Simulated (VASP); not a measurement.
A run of VASP 6.6.1 is set up as follows.

Contents of INCAR:

```
SYSTEM = Zn2SnN2
  PREC = Normal
  ENCUT = 520
  EDIFF = 1E-4
  ISMEAR = 0
  SIGMA = 0.15
  LREAL = .False.
  LASPH = .True.
  NELM = 60
  ALGO = Fast
  ISIF = 3
  LWAVE = .False.
  LCHARG = .False.
  GGA = PE
  IBRION = 2
  NSW = 24
  EDIFFG = -0.08
```

Contents of KPOINTS:

```
regular mesh
0
Gamma
  4 4 3
  0 0 0
```

The input POSCAR:

```
Zn2SnN2
1.0
    4.6448117900      0.0000000000      0.0000000000
   -2.3224059000      4.0225250100      0.0000000000
    0.0000000000      0.0000000000      4.5300181500
Zn Sn N
2 1 2
Direct
    0.3333333300      0.6666666700      0.0000000000
    0.6666666700      0.3333333300      0.0000000000
    0.0000000000      0.0000000000      0.5000000000
    0.3333333300      0.6666666700      0.5000000000
    0.6666666700      0.3333333300      0.5000000000
```

Potentials or basis: VASP PAW PBE potentials, release 64 (Zn, Sn_d, N).

Launch:

```console
$ cat potpaw_PBE.64/Zn/POTCAR potpaw_PBE.64/Sn_d/POTCAR potpaw_PBE.64/N/POTCAR > POTCAR
$ mpirun -np 1 vasp_std > vasp.out
```

(1) What does it give for the relaxed volume?

(2) Estimate the band gap on the k mesh.

Answers

(1) 16.04 Å³/atom.

(2) 0.15 eV, direct.

Caveat: the k mesh is coarse (spacing up to 0.46 Å⁻¹), so the values aren't converged; spin-orbit coupling is left out, which moves the levels of the heavy elements; an odd mesh through Γ misses points on the zone boundary, where band edges often lie.

Run time: the PBE cell relaxation behind this (5 atoms in its input) took 2.2 min on one MPI rank of Intel Xeon Platinum 8488C (Sapphire Rapids). The host was shared, so the time is rough.
